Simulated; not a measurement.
**Two states of CoPd3**

```
Co Pd
1.0
     3.69679    0.00000    0.00000
     0.00000    3.69679    0.00000
     0.00000    0.00000    3.69679
Co Pd
1 3
Direct
  0.00000 0.00000 0.00000
  0.00000 0.50000 0.50000
  0.50000 0.00000 0.50000
  0.50000 0.50000 0.00000
```

Method: PBE; PAW, plane waves to 420 eV, 6×6×6 Γ-centred mesh, fermi-dirac occupations (width 0.0811 eV), atoms fixed.

State A: no moments (no spin polarisation). State B: Co1 up (collinear spin).

Task: Compare the two self-consistent states.

Result: State B is lower by 94.0 meV an atom at zero smearing; in free energy at this smearing B lies -84.0 meV an atom from A.

```tsv
state	free energy (meV/atom)	largest moment in a small sphere (μB)	net moment (μB/cell)	gap on mesh (eV)	pressure (GPa)	largest force (eV/Å)
A	84.0	0.00	0.00	metal	29.0	0.00
B	0.0	1.86	2.61	metal	32.2	0.00
```

Origin: a known structure type with other elements, at an estimated volume, so it need not be a known compound. Caveats: atoms or cell far from equilibrium.

Of two timed runs behind this (inputs of 4 atoms), the shorter took 20 s of wall time and the longer 35 s, on one thread (processor not recorded). The program was a development build.
